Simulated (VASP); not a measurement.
Set up this calculation in VASP 6.6.1, as the native input.

```
Task                   : single point
Functional             : PBE
Dispersion             : D3(BJ)
Potentials or basis    : VASP PAW PBE potentials, release 64 (Hf_pv, Te)
Cutoff                 : 520 eV
k mesh                 : 9 × 9 × 1
Occupations            : gaussian, width 0.1 eV
Spin                   : no spin polarisation
Dipole correction      : yes
Further INCAR settings : ALGO = Fast; EDIFF = 1e-06; NBANDS = 31
```

The structure of HfTe2 lies in POSCAR:

```
HfTe2
1.0
    3.9048264397      0.0000000000      0.0000000000
   -1.9524132199      3.3816788942      0.0000000000
    0.0000000000      0.0000000000     24.6799807685
Hf Te
2 4
Direct
    0.0000000000      0.0000000000      0.2550648338
   -0.3333333333      0.3333333333      0.5638167107
    0.3333333333      0.6666666667      0.3277956519
    0.6666666667      0.3333333333      0.1823340157
    0.0000000000      1.0000000000      0.6365475288
    0.3333333333      0.6666666667      0.4910858926
```

The cell was built by a generator and needn't be a form met in nature.

The cell isn't the ideal one: upper layer slid by (0/6, 0/6) of the cell.

These files were run (other wordings do the same):

INCAR

```
PREC = Accurate
ENCUT = 520
EDIFF = 1E-6
ISMEAR = 0
SIGMA = 0.1
LREAL = False
LASPH = True
NELM = 100
ALGO = Fast
ISIF = 2
LWAVE = False
LCHARG = False
LDIPOL = True
IDIPOL = 3
DIPOL = 0.5 0.5 0.409
GGA = PE
IVDW = 12
NBANDS = 31
```

KPOINTS

```
regular mesh
0
Gamma
  9 9 1
```

Potentials or basis: VASP PAW PBE potentials, release 64 (Hf_pv, Te).

The run is started by

```console
$ cat potpaw_PBE.64/Hf_pv/POTCAR potpaw_PBE.64/Te/POTCAR > POTCAR
$ mpirun -np 1 vasp_std > vasp.out
```

Results of the run:

```yaml
Largest_force: 0.054 eV/Å
Band_gap_on_the_k_mesh: none (metal or under the smearing width)
Dispersion_energy_per_atom: -0.344 eV
```

It took 2.3 min on 1 thread of Intel(R) Xeon(R) 6975P-C (Granite Rapids), on a shared host, peak memory 0.46 GiB.
